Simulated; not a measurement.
The calculation used DFT PBE, scalar-relativistic, plane waves, PAW. Several structures of Mo3As were relaxed, and the powder pattern of one of them was computed from 10° to 70° in 2θ (λ = 1.5406 Å; lines under 1 % are left out).

Cu Kα1 powder pattern (kinematic, no thermal factors).
```
2θ (°)  relative intensity
 40.40                 100
 40.96                  48
 57.61                   9
 59.32                  16
```

**Question.** Which structure gives it?
A.

```cif
data_structure
_symmetry_space_group_name_H-M 'P-6m2'
_symmetry_Int_Tables_number 187
_cell_length_a 3.0204
_cell_length_b 3.0204
_cell_length_c 8.8930
_cell_angle_alpha 90.000
_cell_angle_beta 90.000
_cell_angle_gamma 120.000
_cell_volume 70.26
loop_
_atom_site_label
_atom_site_type_symbol
_atom_site_symmetry_multiplicity
_atom_site_Wyckoff_symbol
_atom_site_fract_x
_atom_site_fract_y
_atom_site_fract_z
_atom_site_occupancy
Mo1 Mo 2 i 0.66667 0.33333 0.77469 1
Mo2 Mo 1 c 0.33333 0.66667 0.00000 1
As1 As 1 f 0.66667 0.33333 0.50000 1
```

B.

```cif
data_structure
_symmetry_space_group_name_H-M 'P4/mmm'
_symmetry_Int_Tables_number 123
_cell_length_a 4.4028
_cell_length_b 4.4028
_cell_length_c 3.1976
_cell_angle_alpha 90.000
_cell_angle_beta 90.000
_cell_angle_gamma 90.000
_cell_volume 61.98
loop_
_atom_site_label
_atom_site_type_symbol
_atom_site_symmetry_multiplicity
_atom_site_Wyckoff_symbol
_atom_site_fract_x
_atom_site_fract_y
_atom_site_fract_z
_atom_site_occupancy
Mo1 Mo 2 e 0.00000 0.50000 0.50000 1
Mo2 Mo 1 c 0.50000 0.50000 0.00000 1
As1 As 1 a 0.00000 0.00000 0.00000 1
```

C.

```cif
data_structure
_symmetry_space_group_name_H-M 'P6_3/mmc'
_symmetry_Int_Tables_number 194
_cell_length_a 5.4546
_cell_length_b 5.4546
_cell_length_c 4.7763
_cell_angle_alpha 90.000
_cell_angle_beta 90.000
_cell_angle_gamma 120.000
_cell_volume 123.07
loop_
_atom_site_label
_atom_site_type_symbol
_atom_site_symmetry_multiplicity
_atom_site_Wyckoff_symbol
_atom_site_fract_x
_atom_site_fract_y
_atom_site_fract_z
_atom_site_occupancy
Mo1 Mo 6 h 0.83313 0.66626 0.25000 1
As1 As 2 c 0.33333 0.66667 0.25000 1
```

**Answer.** B. Its strongest line, at 2θ = 40.40°, has d = λ/(2 sin θ) = 2.231 Å and is the (1 1 1) reflection of the conventional P4/mmm cell with a = 4.403 Å, c = 3.198 Å. The others have their strongest lines at 34.3° (A); 42.7° (C).

The cells needn't be stable.
